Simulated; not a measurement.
# Two states of MgCrF6

```xyz
8
Lattice="5.0689 0.1139 -0.0724 -2.4358 4.2264 0.0715 -0.1280 -2.8205 4.1993" Properties=species:S:1:pos:R:3 pbc="T T T"
Cr   -0.1206   -2.8176    4.1988
F    -1.0799    1.6647    3.2396
F     3.9837   -1.6098    3.1540
F     1.9491    0.1171    3.1711
F     3.5202   -0.1394    0.9541
F    -1.4822    3.0698    1.0903
F     0.5021    1.4069    1.0026
Mg    2.4861   -1.3499    2.0670
```

Level: r2SCAN, with U_eff = 5.01 eV on Cr d (all-electron-ortho-atomic projectors); 500 eV; 4×5×4 (shifted by 0, 0, 0.5 steps) mesh; fermi-dirac occupations (width 0.1 eV); the program, fixed geometry.

State A: Cr1 up (collinear spin). State B: no moments (no spin polarisation).

Which state is lower, and how do they differ?

State A is lower by 277.6 meV an atom at zero smearing.

```json
{"state": "A", "free energy (meV/atom)": "0.0", "largest moment in a small sphere (μB)": "1.64", "net moment (μB/cell)": "2.00", "gap on mesh (eV)": "2.07", "pressure (GPa)": "7.7", "largest force (eV/Å)": "1.36"}
{"state": "B", "free energy (meV/atom)": "277.6", "largest moment in a small sphere (μB)": "0.00", "net moment (μB/cell)": "0.00", "gap on mesh (eV)": "1.66", "pressure (GPa)": "7.0", "largest force (eV/Å)": "1.39"}
```

Origin: a strained cell with displaced atoms, so it need not be a known compound. Caveats: an odd or shifted mesh can miss the band edges, so this level's true gap may be smaller.

Timing: of two timed runs behind this (inputs of 8 atoms), the shorter took 2.4 min of wall time and the longer 4.5 min, on one thread (processor not recorded). The program was a development build.
